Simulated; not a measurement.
# Mg2Sn: how the settings move a single-point run

Aim: see which settings change the result for Mg2Sn, by how much, and at what cost.

Method: reference: DFT, PBE, plane waves, PAW.

8 further runs of the same task are left out: 2 for a known fault of the program, 6 that didn't finish.

**1. The structure to begin with**

Symmetry: Fm-3m, No. 225, cubic system. The conventional cell has a = 6.760 Å, b = 6.760 Å, c = 6.760 Å, α = 90.00°, β = 90.00°, γ = 90.00°. Sn (site symmetry m-3m) is surrounded by 8 Mg at 2.93 Å. Mg (site symmetry -43m) is surrounded by 4 Sn at 2.93 Å.

Structure file:

```
Sn Mg
1.0
     0.00000    3.37994    3.37994
     3.37994    0.00000    3.37994
     3.37994    3.37994    0.00000
Sn Mg
1 2
Direct
  0.00000 0.00000 0.00000
  0.25000 0.25000 0.25000
  0.75000 0.75000 0.75000
```

**2. Baseline**

Contents of input.yaml:

```yaml
crystal:
  lattice:
    - [0.0, 3.3799352825, 3.3799352825]
    - [3.3799352825, 0.0, 3.3799352825]
    - [3.3799352825, 3.3799352825, 0.0]
  atoms:
    - { symbol: Sn, position: [0.0, 0.0, 0.0] }
    - { symbol: Mg, position: [0.25, 0.25, 0.25] }
    - { symbol: Mg, position: [0.75, 0.75, 0.75] }
kpoints:
  mp_grid: { grid: [4, 4, 4] }
hamiltonian:
  xc: pbe
scf:
  occupations: { method: fermi_dirac, width: 0.02 }
  n_extra_bands: 4
output:
  forces: true
  stress: true
  eigenvalues: true
```

Started as:

```
dft run input.yaml --threads 4 --pin off --max-ram 3686MiB --backend cpu --events-out ev --progress --plain --runs-dir out
```

Excerpt of the output:

```text
[...]
Basis set: ecut = 420 eV, 1459 PW (Γ), exchange–correlation on 64×64×64 points (8 copies of the dense FFT grid, shifted against one another)
[...]
k-points: 8 of 64
[...]
SCF iter   1: F=—  HF=-9872.209217 eV  |F-HF|=—  |Δ(HF+E_count)|=         —  Δρ=2.48e-3  dr2=1.21e-2  ethr=1.77e-3  ⟨swp⟩=6.1  Hψ=859  notcnv=0
preconditioner: auto → none  [insulator: Δε(μ)=0.215 eV  Ē_g=6.680 eV  σ=0.020 eV  W_gap=0.99  n_scr=14 (ndim 8)  ℏωp=12.0 eV  f_vac=0.042  D(μ)=0.04/eV (n_scr^D=0)  ε∞_Penn≈4.2]
SCF iter   2: F=—  HF=-9872.204742 eV  |F-HF|=—  |Δ(HF+E_count)|=   4.48e-3  Δρ=7.89e-4  dr2=4.74e-4  ethr=3.57e-5  ⟨swp⟩=3.0  Hψ=319  notcnv=0
[...]
SCF iter   5: F=-9872.204759 eV  HF=-9872.204759 eV  |F-HF|=4.87e-8  |Δ(HF+E_count)|=   5.03e-7  Δρ=9.40e-6  dr2=5.93e-8  ethr=8.85e-9  ⟨swp⟩=2.0  Hψ=241  notcnv=0
SCF iter   6: F=-9872.204759 eV  HF=-9872.204759 eV  |F-HF|=1.54e-9  |Δ(HF+E_count)|=   1.49e-8  Δρ=1.50e-6  dr2=1.40e-9  ethr=1.74e-10  ⟨swp⟩=3.2  Hψ=673  notcnv=0
[...]
SCF converged after 6 iterations
Free energy (F): -9872.204759 eV
[...]
E sigma→0 (E₀):  -9872.204587 eV
[...]
Fermi energy:    6.979052 eV
[...]
  P = ⅓ Tr σ = 1.1720 GPa (11.720 kbar)
[...]
```

Wall time 0.72 s (4 threads of an Arm CPU, shared host); peak memory 0.38 GiB.

**3. Changed: mixing.beta 0.05**

input.yaml: that of step 2 with these lines changed.

```diff
@@ -16,2 +16,4 @@
   n_extra_bands: 4
+  mixing: { beta: 0.05 }
+  max_iter: 71
 output:
```

Started as:

```
dft run input.yaml --threads 4 --pin off --max-ram 3686MiB --backend cpu --events-out ev --progress --plain --runs-dir out
```

The program printed, cut to the lines that bear on the results:

```text
Warning: RAYON_NUM_THREADS=4 ignored (pool sized by the plan → 4); use --threads N
scf.n_extra_bands = 4 over 17 filled bands (N_el = 34.0): the run solves 21 bands
[...]
Pseudopotentials: kind: paw
Pseudopotential: Sn, paw, valence charge 14, recommended cutoff 420 eV (normal), Sn.paw
Pseudopotential: Mg, paw, valence charge 10, recommended cutoff 420 eV (normal), Mg.paw
Functional definition: PBE
[...]
Crystal: 3 atoms, lattice volume = 77.225 Å³
Basis set: ecut = 420 eV, 1459 PW (Γ), exchange–correlation on 64×64×64 points (8 copies of the dense FFT grid, shifted against one another)
Bands: 21, of which v1, the nominal top of the filled ones, is band 17 counted from 1 (16 counted from 0)
Symmetry: 48 space group operations
Space group: Fm-3m (ITA 225), of the structure as read, at distance tolerance 4.3e-5 Å
k-points: 8 of 64
[...]
SCF iter   1: F=—  HF=-9872.209217 eV  |F-HF|=—  |Δ(HF+E_count)|=         —  Δρ=2.48e-3  dr2=1.21e-2  ethr=1.77e-3  ⟨swp⟩=6.1  Hψ=859  notcnv=0
[...]
SCF iter   7: F=-9872.204759 eV  HF=-9872.204759 eV  |F-HF|=8.55e-9  |Δ(HF+E_count)|=   8.28e-8  Δρ=3.29e-6  dr2=9.35e-9  ethr=2.94e-10  ⟨swp⟩=5.4  Hψ=697  notcnv=0
[...]
SCF converged after 7 iterations
Free energy (F): -9872.204759 eV
[...]
E sigma→0 (E₀):  -9872.204587 eV
Entropy (-TS):   -0.000344 eV (-0.115 meV/atom)
Fermi energy:    6.979055 eV
[...]
--- Forces (eV/Å), atoms counted from 1 ---
  atom   1  Sn    -0.00000000     0.00000000    -0.00000000
  atom   2  Mg    -0.00000000     0.00000000     0.00000000
  atom   3  Mg    -0.00000000     0.00000000    -0.00000000
[...]
--- Stress (GPa, compression-positive) ---
        1.171976      -0.000000      -0.000000
        0.000000       1.171976       0.000000
       -0.000000      -0.000000       1.171976
  P = ⅓ Tr σ = 1.1720 GPa (11.720 kbar)
--- Band table (eV; the first three rows and the last of 8) ---
  k-point 0: bands = ["-69.4813", "-69.4801", "-36.2378", "-36.2378", "-36.2378", "-36.2307", "-36.2307", "-36.2307", "-13.9003", "-13.9003", "-13.9003", "-13.8634", "-13.8634", "-2.0505", "7.0586", "7.0586", "7.0586", "8.4907", "9.2002", "9.2002", "9.2002"]
[...]
```

Wall time 0.73 s (4 threads of an Arm CPU, shared host); peak memory 0.38 GiB.

The changed mixing doesn't alter the result here (within 0.5 meV/atom). Cost: 7 SCF cycles against 6.

**4. Variant: mp_grid.grid [8, 8, 1]**

input.yaml: that of step 2 with these lines changed.

```diff
@@ -10,3 +10,3 @@
 kpoints:
-  mp_grid: { grid: [4, 4, 4] }
+  mp_grid: { grid: [8, 8, 1] }
 hamiltonian:
```

Started as:

```
dft run input.yaml --threads 4 --pin off --max-ram 3686MiB --backend cpu --events-out ev --progress --plain --runs-dir out
```

The program printed, cut to the lines that bear on the results:

```text
Warning: crystal.symmetry: narrowed to the stabiliser of the k-point mesh — unitary ops 48 → 8; excluded 40 operations that carry a point of the 8×8×1 mesh (shift [0, 0, 0]) off the mesh (the run samples exactly the mesh kpoints.mp_grid names, as under crystal.symmetry.detect: false, and [...]
Warning: RAYON_NUM_THREADS=4 ignored (pool sized by the plan → 4); use --threads N
scf.n_extra_bands = 4 over 17 filled bands (N_el = 34.0): the run solves 21 bands
[...]
[... 4 set-up lines as earlier in the session ...]
[...]
Crystal: 3 atoms, lattice volume = 77.225 Å³
Basis set: ecut = 420 eV, 1459 PW (Γ), exchange–correlation on 64×64×64 points (8 copies of the dense FFT grid, shifted against one another)
Bands: 21, of which v1, the nominal top of the filled ones, is band 17 counted from 1 (16 counted from 0)
Symmetry: 8 space group operations
k-points: 21 of 64
[...]
SCF iter   1: F=—  HF=-9870.211673 eV  |F-HF|=—  |Δ(HF+E_count)|=         —  Δρ=1.13e-2  dr2=1.50e-1  ethr=1.77e-3  ⟨swp⟩=6.3  Hψ=2245  notcnv=0
[...]
SCF iter   7: F=-9870.211375 eV  HF=-9870.211375 eV  |F-HF|=1.74e-8  |Δ(HF+E_count)|=   4.79e-7  Δρ=4.95e-6  dr2=1.51e-8  ethr=2.94e-10  ⟨swp⟩=7.2  Hψ=2038  notcnv=0
[...]
SCF converged after 7 iterations
Free energy (F): -9870.211375 eV
[...]
E sigma→0 (E₀):  -9870.210548 eV
Entropy (-TS):   -0.001653 eV (-0.551 meV/atom)
Fermi energy:    7.151933 eV
[...]
--- Forces (eV/Å), atoms counted from 1 ---
  atom   1  Sn    -0.00000000    -0.00000000     0.00000000
  atom   2  Mg     0.00000000     0.00000000     0.23964646
  atom   3  Mg    -0.00000000     0.00000000    -0.23964646
[...]
--- Stress (GPa, compression-positive) ---
        3.877803       2.908926       0.000000
        2.908926       3.877803      -0.000000
        0.000000       0.000000       3.441123
  P = ⅓ Tr σ = 3.7322 GPa (37.322 kbar)
--- Band table (eV; the first three rows and the last of 21) ---
  k-point 0: bands = ["-69.6614", "-69.6603", "-36.4504", "-36.4435", "-36.4244", "-36.4174", "-36.3781", "-36.3711", "-13.6374", "-13.6091", "-13.5171", "-13.4886", "-13.4860", "-1.9291", "7.1342", "7.1983", "7.2013", "8.6199", "9.2269", "9.2297", "9.2967"]
[...]
```

Wall time 1.3 s (4 threads of an Arm CPU, shared host); peak memory 0.41 GiB.

Changing the k-point mesh moves the energy by +664.5 meV/atom, and the pressure goes from 1.2 to 3.7 GPa and the largest force goes from 0.00 to 0.24 eV/Å. Sampling errors of the energy have no fixed sign.

**5. Changing settings: exchange pbe, correlation pbe, coeff 0.15, omega 0.1**

input.yaml: that of step 2 with these lines changed.

```diff
@@ -12,3 +12,3 @@
 hamiltonian:
-  xc: pbe
+  xc: { exchange: pbe, correlation: pbe, exx: { coeff: 0.15, omega: 0.1 } }
 scf:
```

Started as:

```
dft run input.yaml --threads 4 --pin off --max-ram 3686MiB --backend cpu --events-out ev --progress --plain --runs-dir out
```

The program printed, cut to the lines that bear on the results:

```text
Warning: output.stress: scf.convergence.dr2_threshold = 1e-7 eV (the SCF's general default) is looser than the 3e-10 eV advised for a printed stress (1e-10 eV for each atom of the cell: 3). What an SCF threshold leaves in a stress goes as its square root, and in the free energy as the [...]
Warning: output.stress: scf.exx.energy_threshold = 1e-6 eV is looser than the 3e-8 eV advised for a stress under a hybrid functional (1e-8 eV for each atom of the cell: 3). Every SCF of the exchange loop can meet its threshold on dr2 while the loop round them stops early: no threshold on [...]
Warning: RAYON_NUM_THREADS=4 ignored (pool sized by the plan → 4); use --threads N
scf.n_extra_bands = 4 over 17 filled bands (N_el = 34.0): the run solves 21 bands
[...]
[... 3 set-up lines as earlier in the session ...]
Functional definition: unnamed
[...]
Crystal: 3 atoms, lattice volume = 77.225 Å³
Basis set: ecut = 420 eV, 1459 PW (Γ), exchange–correlation on 64×64×64 points (8 copies of the dense FFT grid, shifted against one another)
[...]
Frozen-core exchange: fock
[...]
SCF iter   3: F=-9875.137132 eV  HF=-9875.137132 eV  |F-HF|=4.98e-9  |Δ(HF+E_count)|=   1.84e-8  Δρ=3.62e-6  dr2=1.04e-8  ethr=2.36e-10  ⟨swp⟩=3.4  Hψ=332  notcnv=0  defer=2
[...]
hybrid outer 2: dexx = +9.093e-8 eV, tail = 2.30e-8 eV, Δε = 1.76e-3 eV (about 1.82e-4 eV left of the loop's levels)
hybrid SCF converged: 2 outer / 11 inner (+5 warm-up), last move |dexx| = 9.09e-8 eV, tail = 2.30e-8 eV
Stability not checked: this state was not tested for a lower state beside it, because the functional holds exact exchange (a hybrid, or Hartree-Fock), whose exchange loop this test does not read (fock_operator; see scf.lower_state_search)
Free energy (F): -9875.137132 eV
Frozen-core exchange: fock
[...]
E sigma→0 (E₀):  -9875.137030 eV
Entropy (-TS):   -0.000205 eV (-0.068 meV/atom)
Fermi energy:    6.956130 eV
[...]
--- Forces (eV/Å), atoms counted from 1 ---
  atom   1  Sn    -0.00000000    -0.00000000    -0.00000000
  atom   2  Mg     0.00000000     0.00000000     0.00000000
  atom   3  Mg     0.00000000    -0.00000000     0.00000000
[...]
--- Stress (GPa, compression-positive) ---
        0.278142      -0.000000       0.000000
        0.000000       0.278142       0.000000
        0.000000       0.000000       0.278142
  P = ⅓ Tr σ = 0.2781 GPa (2.781 kbar)
--- Band table (eV; the first three rows and the last of 8) ---
[... band rows left out ...]
[...]
```

Run time: 12 s. Hardware: 4 threads of an Arm CPU, shared host; peak memory 0.91 GiB.

After a change of functional the difference of the totals has no physical meaning; the pressure goes from 1.2 to 0.3 GPa and a gap of 0.18 eV opens on the mesh. At this fixed cell a lower pressure means that this functional prefers a smaller volume than the reference.

(Continued in part 2 of 2.)
